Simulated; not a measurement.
Stackings of close-packed layers of CsH (capitals for Cs, lower case for the other element), each relaxed to a stress under 0.05 GPa; energies count from the stacking AcBaCb (Fm-3m).

The calculation used DFT PBE, scalar-relativistic, plane waves, PAW.

Cutoff 420 eV; k points 9×9×2 on the computed 12-atom cell (Γ-centred); Gaussian smearing, width 0.02 eV; no spin polarisation.

Start (AcBaCbAbCaBc):

```yaml
crystal:
  lattice:
    - [4.54903, 0.00000, 0.00000]
    - [-2.27451, 3.93957, 0.00000]
    - [0.00000, 0.00000, 22.28559]
  atoms:
    - { symbol: Cs, position: [0.00000, 0.00000, 0.00000] }
    - { symbol: H, position: [0.66667, 0.33333, 0.08333] }
    - { symbol: Cs, position: [0.33333, 0.66667, 0.16667] }
    - { symbol: H, position: [0.00000, 0.00000, 0.25000] }
    - { symbol: Cs, position: [0.66667, 0.33333, 0.33333] }
    - { symbol: H, position: [0.33333, 0.66667, 0.41667] }
    - { symbol: Cs, position: [0.00000, 0.00000, 0.50000] }
    - { symbol: H, position: [0.33333, 0.66667, 0.58333] }
    - { symbol: Cs, position: [0.66667, 0.33333, 0.66667] }
    - { symbol: H, position: [0.00000, 0.00000, 0.75000] }
    - { symbol: Cs, position: [0.33333, 0.66667, 0.83333] }
    - { symbol: H, position: [0.66667, 0.33333, 0.91667] }
```

Q: Relax it.

A: The free energy falls by 1 meV/atom.

* excess energy (meV/atom): 3.7
* spacing of like layers (Å): 3.759
* a (Å): 4.503
* gap on the mesh (eV): 2.29

Relaxed structure:
```yaml
crystal:
  lattice:
    - [4.50269, 0.00000, 0.00000]
    - [-2.25134, 3.89944, 0.00000]
    - [0.00000, 0.00000, 22.55366]
  atoms:
    - { symbol: Cs, position: [0.00000, 0.00000, 0.00000] }
    - { symbol: H, position: [0.66667, 0.33333, 0.08416] }
    - { symbol: Cs, position: [0.33333, 0.66667, 0.16713] }
    - { symbol: H, position: [0.00000, 0.00000, 0.25000] }
    - { symbol: Cs, position: [0.66667, 0.33333, 0.33287] }
    - { symbol: H, position: [0.33333, 0.66667, 0.41584] }
    - { symbol: Cs, position: [0.00000, 0.00000, 0.50000] }
    - { symbol: H, position: [0.33333, 0.66667, 0.58416] }
    - { symbol: Cs, position: [0.66667, 0.33333, 0.66713] }
    - { symbol: H, position: [0.00000, 0.00000, 0.75000] }
    - { symbol: Cs, position: [0.33333, 0.66667, 0.83287] }
    - { symbol: H, position: [0.66667, 0.33333, 0.91584] }
```

Spin-orbit coupling is left out, which matters for the bands of heavy elements. An odd mesh misses points on the zone edge, so a gap read on it can be too wide.

The run took 2.2 min on 1 thread of Intel(R) Xeon(R) Platinum 8375C CPU @ 2.90GHz (Ice Lake) (shared host), peak memory 0.75 GiB.